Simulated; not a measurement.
The calculation used DFT PBE, scalar-relativistic, plane waves, PAW. All cells share a 420 eV cutoff and Γ-centred k meshes spaced at most about 0.3 Å⁻¹ (about 0.25 or finer for metals, 2π included). No spin polarisation.

All energies are static (0 K, no zero-point motion).

Question: Order these relaxed structures of AgSb₃ by energy, lowest first, with the energy over the lowest of them.
A.

```xyz
4
Lattice="0.0000 3.7066 3.7066 3.7066 0.0000 3.7066 3.7066 3.7066 0.0000" Properties=species:S:1:pos:R:3 pbc="T T T"
Ag    0.0000    0.0000    0.0000
Sb    3.7066    3.7066    3.7066
Sb    1.8533    1.8533    1.8533
Sb    5.5599    5.5599    5.5599
```

B.

```xyz
4
Lattice="4.6854 0.0000 0.0000 0.0000 4.6854 0.0000 0.0000 0.0000 4.6854" Properties=species:S:1:pos:R:3 pbc="T T T"
Ag    0.0000    0.0000    0.0000
Sb    0.0000    2.3427    2.3427
Sb    2.3427    0.0000    2.3427
Sb    2.3427    2.3427    0.0000
```

Answer: A (0 meV/atom), B (31 meV/atom). Forms: A BiF3 (D0_3) type, Fm-3m; B Cu3Au (L1_2) type, Pm-3m. Counting Sb atoms around Ag (those within 1.25 times the shortest such distance or 1.15 times the sum of covalent radii, 1.27 where that leaves under three; a plus sign parts nearer from farther groups): A has Ag 8+6; B has Ag 12. Both come from invented guesses. Even the lowest of the cells shown lies +0.26 eV/atom against the elements.

Spin–orbit coupling, which can matter for Sb, is left out. Cells relaxed within their symmetry can be saddle points. Some candidate types were left out of the draw beforehand, so a known form may be missing.
